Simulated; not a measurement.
Suppose Ga4SnS3 takes space group P4/mmm (No. 123), with Ga on 2g, 1c and 1d; Sn on 1a; S on 2h and 1b. A trial structure of Ga4SnS3 was built thus: species swapped into a database cell of GeTe4Pb3, with Sn on the Ge sites, Ga on the Te sites and S on the Pb sites.

Theory: DFT PBE, scalar-relativistic, plane waves, PAW. Cutoff 420 eV, Γ-centred mesh, Gaussian smearing, no spin polarisation.

Formation energies are uncorrected and refer to the elements' standard structures at the same level. The references include grey tin.

Q: Predict the relaxed structure.

A:

Space group P4/mmm (No. 123). a = 3.921 Å, b = 3.921 Å, c = 10.585 Å, α = 90.00°, β = 90.00°, γ = 90.00°
| atom | site | symmetry | x | y | z |
| --- | --- | --- | --- | --- | --- |
| Ga | 2g | 4mm | 0.0000 | 0.0000 | 0.2643 |
| Ga | 1c | 4/mmm | 0.5000 | 0.5000 | 0.0000 |
| Ga | 1d | 4/mmm | 0.5000 | 0.5000 | 0.5000 |
| Sn | 1a | 4/mmm | 0.0000 | 0.0000 | 0.0000 |
| S | 2h | 4mm | 0.5000 | 0.5000 | 0.7271 |
| S | 1b | 4/mmm | 0.0000 | 0.0000 | 0.5000 |

Around Ga on a site of symmetry 4mm lie 1 S at 2.50 Å, 4 S at 2.77 Å and 1 Sn at 2.80 Å; Ga on a site of symmetry 4/mmm is surrounded by 4 Sn at 2.77 Å and 2 S at 2.89 Å; Sn has 6 Ga at 2.77–2.80 Å; S on a site of symmetry 4mm is surrounded by 1 Ga at 2.40 Å and 5 Ga at 2.77–2.89 Å; 2 more sites not described. Another local minimum with the same sites may exist.

Q: And its energy and gap?

A: The energy over the elements is −0.26 eV/atom and the gap on the 8×8×4 mesh of the 8-atom cell is 0 eV (a metal).

The last run used Gaussian smearing of 0.10 eV. The reference form of S is held partly by dispersion forces, which this level lacks. A structure relaxed within its symmetry needn't be a true minimum. Another cell of the same search, in P-3m1, lies 154 meV/atom lower, so this cell isn't the stable form at this level.

Timing: 3 of the runs behind this (PBE cell relaxation; inputs of 8 to 16 atoms) needed 7.9 s to 2.8 min of wall time each, on one thread of AMD EPYC 9R45 (Zen 5). Launch command: `dft run input.yaml --threads 1 --pin off --max-ram 2560MiB --backend cpu --events-out ev --progress --plain --runs-dir out`. The hosts were shared, so the times are rough. The program was a development build.
